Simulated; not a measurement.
Method: DFT PBE, scalar-relativistic, plane waves, PAW. Settings: cutoff 420 eV, Γ-centred meshes spaced at most about 0.3 Å⁻¹, and about 0.25 Å⁻¹ or finer for metals (2π included), Gaussian smearing. Spin is collinear in cells that carry moments; the others ran without spin or lost their moments.

Each guess is relaxed in cell and atoms at zero pressure, on a coarse mesh first where it starts far from rest and then on a converged one. The steps can't lower the symmetry of the start, but it can rise. Energies are static (0 K, no zero-point motion).

Two unrelaxed guesses for Mg2Si3N:

A.

Space group P-6m2 (No. 187). a = 3.817 Å, b = 3.817 Å, c = 8.506 Å, α = 90.00°, β = 90.00°, γ = 120.00°
| atom | site | symmetry | x | y | z |
| --- | --- | --- | --- | --- | --- |
| Mg | 2i | 3m. | 0.6667 | 0.3333 | 0.7523 |
| Si | 1a | -6m2 | 0.0000 | 0.0000 | 0.0000 |
| Si | 1d | -6m2 | 0.3333 | 0.6667 | 0.5000 |
| Si | 1c | -6m2 | 0.3333 | 0.6667 | 0.0000 |
| N | 1b | -6m2 | 0.0000 | 0.0000 | 0.5000 |

B.

Space group P6/mmm (No. 191). a = 5.410 Å, b = 5.410 Å, c = 3.278 Å, α = 90.00°, β = 90.00°, γ = 120.00°
```csv
atom,site,symmetry,x,y,z
Mg,2c,-6m2,0.3333,0.6667,0.0000
Si,3g,mmm,0.5000,0.0000,0.5000
N,1a,6/mmm,0.0000,0.0000,0.0000
```

Problem. Do they relax into the same structure? If not, which is lower?

Solution. No. A ends lower, by 0.33 eV/atom. A: P-6m2 at 17.9 Å³/atom → P-6m2 at 16.4 Å³/atom; B: P6/mmm at 13.8 Å³/atom → P6/mmm at 17.3 Å³/atom. Counting Mg or Si atoms around N (for each partner element, those within 1.25 times its shortest distance or 1.15 times the sum of covalent radii, where it is the nearest in units of that sum or under 1.3; the shortest distance is added where it exceeds 1.18 times the sum of covalent radii), the end of A has N 3 from 2.2 Å and the end of B has N 6 from 2.8 Å. The end of A and the end of B both hold Si–Si nets. End of A. Conventional cell: a = 3.847 Å, c = 7.658 Å. Around Mg lie 9 Si at 2.85–3.02 Å and 3 N at 2.85 Å; Si on its first site has 3 Si at 2.22 Å and 6 Mg at 3.02 Å; N is surrounded by 3 Si at 2.22 Å and 6 Mg at 2.85 Å; 2 more sites not described. End of B. Conventional cell: a = 4.765 Å, c = 5.289 Å. Mg is surrounded by 3 Mg at 2.75 Å, 3 N at 2.75 Å and 6 Si at 2.98 Å; Si is surrounded by 4 Si at 2.38 Å and 4 Mg at 2.98 Å; N has 6 Mg at 2.75 Å.

Ends held by symmetry can be saddle points. Neither end is the lowest form computed: that has space group P-3m1 (No. 164) and lies 0.57 eV/atom below the better end. Even the lowest of the cells shown lies +0.48 eV/atom against the elements. Another magnetic order may lie lower. Some types were kept out of the candidates beforehand, so the set may lack a known form.
